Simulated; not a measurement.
All numbers below come from DFT PBE, scalar-relativistic, plane waves, PAW. Settings: cutoff 420 eV, Γ-centred meshes spaced at most about 0.3 Å⁻¹ (2π included), Gaussian smearing. No spin polarisation in the final relaxations.

Temperature and zero-point effects are left out.

Two relaxed structures of ZrTiO₄:

A.

```xyz
6
Lattice="-1.9584 1.9584 5.1260 1.9584 -1.9584 5.1260 1.9584 1.9584 -5.1260" Properties=species:S:1:pos:R:3 pbc="T T T"
Zr    0.0000    1.9584    2.5630
Ti    0.0000    0.0000    0.0000
O     0.0000    0.0000    1.9842
O     0.0000    1.9584    4.7496
O     0.0000    1.9584    0.3764
O     0.0000    0.0000    8.2678
```

B.

```xyz
12
Lattice="5.4707 -1.9738 0.0000 5.4707 1.9738 0.0000 -2.9094 0.0000 7.3536" Properties=species:S:1:pos:R:3 pbc="T T T"
Zr    1.6322   -0.0110    2.7949
Zr    0.1775    0.0110    6.4717
Ti    2.6072    1.8619    7.2403
Ti    4.0619   -1.8619    3.5635
O     1.8312   -0.0170    0.7460
O     0.3765    0.0170    4.4228
O     3.6756   -0.0290    3.5364
O     2.2209    0.0290    7.2132
O    -0.4032    0.0082    2.0090
O    -1.8578   -0.0082    5.6858
O     7.6354   -0.0116    2.9762
O     6.1808    0.0116    6.6530
```

Question: Which form is favoured at zero pressure, and by what margin per atom?

Answer: B is lower, by 5 meV/atom. The two are nearly one structure: a small distortion parts them. A has Zr and Ti ordered on anatase sites, space group I-4m2 (No. 119), 13.1 Å³/atom and a gap of 2.22 eV on its mesh; B has Zr and Ti ordered on anatase sites, space group Cc (No. 9), 13.2 Å³/atom and a gap of 2.71 eV. Counting O atoms around Ti and Zr (those within 1.25 times the shortest such distance or 1.15 times the sum of covalent radii), A and B both have Zr 6, Ti 6. Both come from invented guesses.

Kohn–Sham gaps at this level usually fall short of measured ones. Cells relaxed within their symmetry can be saddle points. The Cc cell of ZrTiO4 came from shaking the I-4m2 one.

Of two of the runs behind this (PBE cell relaxation; inputs of 6 to 12 atoms), the shorter took 79 s of wall time and the longer 2 min, on one thread of Intel Xeon Platinum 8488C (Sapphire Rapids). Launch command: `dft run input.yaml --threads 1 --pin off --max-ram 2560MiB --backend cpu --events-out ev --progress --plain --runs-dir out`. The hosts were shared, so the times are rough. The program was a development build.
